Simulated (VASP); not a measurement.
ZrBr3:

```
Zr Br
1.0
     6.30411   -0.10679   -0.11299
     0.07090    7.72631    0.12828
    -0.04733    3.95948    6.57133
Zr Br
2 6
Cartesian
  6.0633 2.0143 3.1411
  3.2629 9.3755 3.2920
  1.6225 8.4850 5.2039
  4.6529 10.7458 5.5533
  4.8917 3.1784 1.5720
  1.4841 4.2747 3.4264
  1.7813 8.2672 1.4687
  4.6378 7.4243 3.1262
```

The cell was built by a generator and needn't be a form met in nature.

```yaml
Program: VASP 6.6.1
Task: relaxation of cell and atoms
Functional: PBE
Potentials_or_basis: VASP PAW PBE potentials, release 64 (Zr_sv, Br)
Cutoff: 520 eV
k_mesh: 4 × 4 × 4
Occupations: gaussian, width 0.15 eV
Spin: no spin polarisation
```

At the start: pressure 1.5 GPa; volume 39.61 Å³/atom.

How do energy, volume and symmetry change on relaxing?

Over 41 steps the energy falls by 249.1 meV/atom and the volume is 38.90 Å³/atom (-1.8 %); space group P1 (No. 1, to 0.05 Å).

Step by step:
```csv
step,energy change (eV),largest force (eV/Å),pressure (GPa),volume (Å³)
1,0.0000,5.9360,1.54,316.85
3,-1.2924,1.3670,-2.30,326.49
5,-1.7185,1.0424,0.77,301.41
7,-1.8980,0.7385,0.40,301.93
9,-1.9387,0.3289,-0.40,306.76
11,-1.9558,0.2173,0.19,303.50
13,-1.9694,0.1073,0.07,305.13
15,-1.9703,0.1496,0.05,305.69
17,-1.9796,0.1107,-0.13,308.38
19,-1.9833,0.0902,0.16,307.21
21,-1.9861,0.1053,0.06,308.68
23,-1.9861,0.1190,-0.02,308.84
25,-1.9878,0.0609,-0.01,309.34
27,-1.9890,0.0791,0.01,310.23
29,-1.9890,0.0663,0.04,310.31
31,-1.9899,0.0404,-0.04,310.95
33,-1.9904,0.0570,0.03,310.91
35,-1.9912,0.0456,0.02,311.10
37,-1.9922,0.0499,-0.05,311.55
39,-1.9925,0.0477,-0.02,311.57
41,-1.9932,0.0287,0.05,311.22
```

Final structure:
```
Zr Br
1.0
     6.33942   -0.06183    0.10218
     0.11470    7.52025   -0.11049
     0.18483    3.66331    6.47532
Zr Br
2 6
Direct
  0.98393 0.99192 0.50704
  0.51088 0.99321 0.50648
  0.23895 0.70459 0.78651
  0.73514 0.98044 0.81190
  0.75722 0.29133 0.22267
  0.24437 0.27184 0.52481
  0.25989 0.00157 0.21109
  0.74894 0.70698 0.48588
```

Run time: the PBE cell relaxation behind this (8 atoms in its input) took 35 min of wall time on 4 MPI ranks of Intel Xeon Platinum 8259CL (Skylake/Cascade Lake). Command: `mpirun -np 4 vasp_std > vasp.out`. The host was shared with other jobs.
